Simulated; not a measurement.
Input and command of a calculation (plane waves; scalar-relativistic PAW potentials unless the input names others):

```yaml
crystal:
  lattice:
    - [3.217901366, 0.0, 0.0]
    - [-1.608950683, 2.7867843298, 0.0]
    - [0.0, 0.0, 29.71972696]
  atoms:
    - { symbol: Mo, position: [0.3333333333, 0.6666666667, 0.3028291617] }
    - { symbol: Se, position: [0.6666666667, 0.3333333333, 0.360857926] }
    - { symbol: Se, position: [0.0, 0.0, 0.2448003973] }
  periodic: [true, true, false]
basis:
  ecutwfc: 420
kpoints:
  mp_grid: { grid: [18, 18, 1] }
hamiltonian:
  xc: pbesol
  pseudopotentials: { kind: paw_fr }
scf:
  occupations: { method: tetrahedron_uncorrected }
output:
  forces: true
  eigenvalues: true
  stress: true
relax:
  adjacent_minimum: "off"
  f_tol: 0.005
  max_steps: 80
  cell: { stress_2d_tol: 0.02 }
magnetization:
  noncollinear: true
  spin_orbit: true
```

```bash
dft run input.yaml --threads 4 --pin off --max-ram 11264MiB --backend cpu --events-out ev --progress --plain --runs-dir out
```

Abridged log:
```
Warning: relax: with tetrahedron occupations the Hellmann–Feynman forces and the energy need not agree along the walk (scf.occupations.method in the input reference, under Limitations); prefer a smearing scheme for the relaxation and re-run the relaxed geometry with tetrahedron occupations for the final energies/DOS
Pseudopotentials: kind: paw_fr
Pseudopotential: Mo, paw_fr, valence charge 14, recommended cutoff 420 eV (normal)#standard-fr
Pseudopotential: Se, paw_fr, valence charge 16, recommended cutoff 420 eV (normal)#standard-fr
Functional definition: PBEsol
non-collinear run that drives no moment, with spin-orbit: no starting moment large enough to seed its density (crystal.atoms[].spin), no starting occupations that ask for one, no magnetisation constraint and no magnetic field, so the semilocal B_xc is pinned to zero
Crystal: 3 atoms, lattice volume = 266.515 Å³
Basis set: ecut = 420 eV, 5283 PW (Γ), exchange–correlation on 48×48×400 points (8 copies of the dense FFT grid, shifted against one another)
Bands: 56, of which v1, the nominal top of the filled ones, is band 46 counted from 1 (45 counted from 0)
Symmetry: 12 space group operations + 12 with time reversal
Magnetic group: BNS 164.86 (UNI 1316), of the structure as read, at distance tolerance 6.4e-5 Å
k-points: 37 of 324
Projection manifold: j_resolved (fully-relativistic pseudo-atomic orbitals)
Initial density: superposition of atomic densities (neutral atoms: chi_scale 0, normalization atom)
Initial wavefunctions: pseudopotential atomic-orbital guess
Functional: x = pbesol(κ = 0.804, μ = 0.12345679), c = pbesol(β = 0.046)
SCF iter   1: F=—  HF=-15749.771993 eV  |F-HF|=—  |Δ(HF+E_count)|=         —  Δρ=3.30e-2  dr2=4.30e0  dr2_m=0.00e0 (ungated) ethr=3.10e-3  |M|=0.00e0 ∫|m|=0.00e0 μB  |m|>n=0.0e0 m-floor=0.0e0 τ_xc=0.0e0  β_m=0.30  ⟨swp⟩=15.1  Hψ=7268  notcnv=0  defer=10
SCF iter   2: F=—  HF=-15749.007696 eV  |F-HF|=—  |Δ(HF+E_count)|=   7.64e-1  Δρ=1.48e-2  dr2=7.96e-1  dr2_m=0.00e0 (ungated) ethr=3.10e-3  |M|=0.00e0 ∫|m|=0.00e0 μB  |m|>n=0.0e0 m-floor=0.0e0 τ_xc=0.0e0  β_m=0.38  ⟨swp⟩=3.2  Hψ=2035  notcnv=0  defer=108
SCF iter   3: F=—  HF=-15748.864898 eV  |F-HF|=—  |Δ(HF+E_count)|=   1.43e-1  Δρ=1.15e-2  dr2=9.44e-1  dr2_m=0.00e0 (ungated) ethr=1.73e-3  |M|=0.00e0 ∫|m|=0.00e0 μB  |m|>n=0.0e0 m-floor=0.0e0 τ_xc=0.0e0  β_m=0.32  ⟨swp⟩=4.0  Hψ=2013  notcnv=0  defer=108
SCF iter   4: F=—  HF=-15748.755076 eV  |F-HF|=—  |Δ(HF+E_count)|=   1.10e-1  Δρ=4.12e-3  dr2=3.06e-2  dr2_m=0.00e0 (ungated) ethr=1.73e-3  |M|=0.00e0 ∫|m|=0.00e0 μB  |m|>n=0.0e0 m-floor=0.0e0 τ_xc=0.0e0  β_m=0.51  ⟨swp⟩=3.0  Hψ=1532  notcnv=0  defer=116
SCF iter   5: F=—  HF=-15748.750747 eV  |F-HF|=—  |Δ(HF+E_count)|=   4.33e-3  Δρ=9.91e-4  dr2=7.93e-3  dr2_m=0.00e0 (ungated) ethr=6.66e-5  |M|=0.00e0 ∫|m|=0.00e0 μB  |m|>n=0.0e0 m-floor=0.0e0 τ_xc=0.0e0  β_m=0.52  ⟨swp⟩=4.1  Hψ=2414  notcnv=0  defer=110
SCF iter   6: F=—  HF=-15748.749982 eV  |F-HF|=—  |Δ(HF+E_count)|=   7.65e-4  Δρ=1.77e-4  dr2=9.37e-5  dr2_m=0.00e0 (ungated) ethr=1.72e-5  |M|=0.00e0 ∫|m|=0.00e0 μB  |m|>n=0.0e0 m-floor=0.0e0 τ_xc=0.0e0  β_m=0.66  ⟨swp⟩=3.2  Hψ=1581  notcnv=0  defer=110
SCF iter   7: F=—  HF=-15748.749852 eV  |F-HF|=—  |Δ(HF+E_count)|=   1.30e-4  Δρ=4.15e-5  dr2=4.18e-6  dr2_m=0.00e0 (ungated) ethr=2.04e-7  |M|=0.00e0 ∫|m|=0.00e0 μB  |m|>n=0.0e0 m-floor=0.0e0 τ_xc=0.0e0  β_m=0.61  ⟨swp⟩=4.6  Hψ=2724  notcnv=0  defer=110
SCF iter   8: F=—  HF=-15748.749852 eV  |F-HF|=—  |Δ(HF+E_count)|=   3.55e-7  Δρ=1.24e-5  dr2=1.39e-6  dr2_m=0.00e0 (ungated) ethr=9.10e-9  |M|=0.00e0 ∫|m|=0.00e0 μB  |m|>n=0.0e0 m-floor=0.0e0 τ_xc=0.0e0  β_m=0.76  ⟨swp⟩=4.6  Hψ=2703  notcnv=0  defer=110
   ...
SCF iter   1: F=—  HF=-15748.748627 eV  |F-HF|=—  |Δ(HF+E_count)|=         —  Δρ=6.20e-5  dr2=2.23e-7  dr2_m=0.00e0 (ungated) ethr=3.92e-7  |M|=0.00e0 ∫|m|=0.00e0 μB  |m|>n=0.0e0 m-floor=0.0e0 τ_xc=0.0e0  β_m=0.30  ⟨swp⟩=9.9  Hψ=12179  notcnv=0
SCF iter   2: F=—  HF=-15748.749023 eV  |F-HF|=—  |Δ(HF+E_count)|=   3.96e-4  Δρ=4.34e-5  dr2=1.10e-7  dr2_m=0.00e0 (ungated) ethr=4.84e-10  |M|=0.00e0 ∫|m|=0.00e0 μB  |m|>n=0.0e0 m-floor=0.0e0 τ_xc=0.0e0  β_m=0.57  ⟨swp⟩=11.5  Hψ=4241  notcnv=0  defer=2
SCF iter   3: F=—  HF=-15748.749766 eV  |F-HF|=—  |Δ(HF+E_count)|=   7.43e-4  Δρ=1.17e-5  dr2=7.39e-7  dr2_m=0.00e0 (ungated) ethr=2.40e-10  |M|=0.00e0 ∫|m|=0.00e0 μB  |m|>n=0.0e0 m-floor=0.0e0 τ_xc=0.0e0  β_m=0.39  ⟨swp⟩=13.0  Hψ=4039  notcnv=0  defer=4  recentre
SCF iter   4: F=—  HF=-15748.749825 eV  |F-HF|=—  |Δ(HF+E_count)|=   5.89e-5  Δρ=4.33e-6  dr2=2.04e-8  dr2_m=0.00e0 (ungated) ethr=2.40e-10  |M|=0.00e0 ∫|m|=0.00e0 μB  |m|>n=0.0e0 m-floor=0.0e0 τ_xc=0.0e0  β_m=0.34  ⟨swp⟩=9.7  Hψ=2911  notcnv=0  defer=8
SCF iter   5: F=—  HF=-15748.749853 eV  |F-HF|=—  |Δ(HF+E_count)|=   2.82e-5  Δρ=6.59e-7  dr2=8.68e-10  dr2_m=0.00e0 (ungated) ethr=4.42e-11  |M|=0.00e0 ∫|m|=0.00e0 μB  |m|>n=0.0e0 m-floor=0.0e0 τ_xc=0.0e0  β_m=0.46  ⟨swp⟩=11.6  Hψ=2514  notcnv=0  defer=4
SCF iter   6: F=—  HF=-15748.749854 eV  |F-HF|=—  |Δ(HF+E_count)|=   1.20e-6  Δρ=1.38e-7  dr2=3.84e-11  dr2_m=0.00e0 (ungated) ethr=1.89e-12  |M|=0.00e0 ∫|m|=0.00e0 μB  |m|>n=0.0e0 m-floor=0.0e0 τ_xc=0.0e0  β_m=0.65  ⟨swp⟩=10.6  Hψ=3165  notcnv=0  defer=40
SCF iter   7: F=—  HF=-15748.749854 eV  |F-HF|=—  |Δ(HF+E_count)|=   2.98e-8  Δρ=4.93e-8  dr2=4.55e-12  dr2_m=0.00e0 (ungated) ethr=1.00e-12  |M|=0.00e0 ∫|m|=0.00e0 μB  |m|>n=0.0e0 m-floor=0.0e0 τ_xc=0.0e0  β_m=0.59  ⟨swp⟩=9.6  Hψ=1878  notcnv=0  defer=2
SCF iter   8: F=-15748.749854 eV  HF=-15748.749854 eV  |F-HF|=5.82e-11  |Δ(HF+E_count)|=   1.38e-9  Δρ=2.98e-8  dr2=2.53e-12  dr2_m=0.00e0 (ungated) ethr=1.00e-12  |M|=0.00e0 ∫|m|=0.00e0 μB  |m|>n=0.0e0 m-floor=0.0e0 τ_xc=0.0e0  ⟨swp⟩=8.2  Hψ=5243  notcnv=0
SCF 3 converged in 8 iterations: F = -15748.749854 eV  dr2 = 2.53e-12
SCF converged after 8 iterations
Magnetization: |M| = 0.0000 μB, M = (+0.0000, +0.0000, +0.0000) μB
Absolute magnetization: 0.0000 μB (∫|m|)
  site 0: m = (+0.0000, +0.0000, +0.0000) μB, |m| = 0.0000 μB  (R = 1.05 Å)
  site 1: m = (+0.0000, +0.0000, +0.0000) μB, |m| = 0.0000 μB  (R = 1.05 Å)
  site 2: m = (+0.0000, +0.0000, +0.0000) μB, |m| = 0.0000 μB  (R = 1.05 Å)
Free energy (F): -15748.749854 eV
Harris-Foulkes:  -15748.749854 eV  (|F-HF|=5.82e-11)
Internal energy: -15748.749854 eV  (E = F + TS)
E sigma→0 (E₀):  -15748.749854 eV
Fermi energy:    -4.567429 eV
--- Forces (eV/Å), atoms counted from 1 ---
  atom   1  Mo     0.00000000     0.00000000     0.00000000
  atom   2  Se     0.00000000     0.00000000     0.00070841
  atom   3  Se     0.00000000     0.00000000    -0.00070841
--- 2D stress c σ (N/m, compression-positive) ---
       -0.002767       0.000000       0.000000
        0.000000      -0.002767       0.000000
        0.000000       0.000000       0.000000
  P = ½ c Tr σ = -0.0028 N/m
  ° read free of the cell's end (the report's vacuum.weakly_bound_levels)
--- Relaxed structure (2 steps of the walk, 2 accepted, 1 SCFs on fresh bases) ---
  F+E_penalty+E_count = -15748.74985409 eV   max|allowed force component| = 7.084e-4 eV/Å   (the final SCF, on the basis selected at the relaxed cell)
  cell:  # Å, volume = 266.6685 Å³
    - [3.21883074, 0.0, -2.67350096e-132]
    - [-1.60941537, 2.78758919, 3.79038595e-132]
    - [-2.46917818e-131, 2.61668531e-131, 29.71972696]
  atoms:
    - { symbol: Mo, position: [0.33333333, 0.66666666, 0.30282916] }
    - { symbol: Se, position: [0.66666666, 0.33333333, 0.36084233] }
    - { symbol: Se, position: [0.0, 0.0, 0.24481598] }
```

Apart from outputs and empty bands, the input differs from a reference run on usual settings in scf.occupations.width: 0.1 → not typed; scf.occupations.method: "gaussian" → "tetrahedron_uncorrected"; hamiltonian.pseudopotentials: not typed → {"kind": "paw_fr"}; magnetization: not typed → {"noncollinear": true, "spin_orbit": true}. The reference, at the same start, ended its own course with a relaxed volume of 88.91 Å³/atom, largest force 0.000 eV/Å, no gap on the mesh. This run converged in 23 SCF iterations over all its steps (reference: 22) with a total energy on another zero (with these potentials totals step by a constant when spin–orbit coupling is switched, so their difference is no spin–orbit energy), a relaxed volume of 88.89 Å³/atom, largest force 0.001 eV/Å, no gap on the mesh.

It took 82 s on 4 threads of Intel(R) Xeon(R) Platinum 8375C CPU @ 2.90GHz (Ice Lake) (shared host), peak memory 1.7 GiB.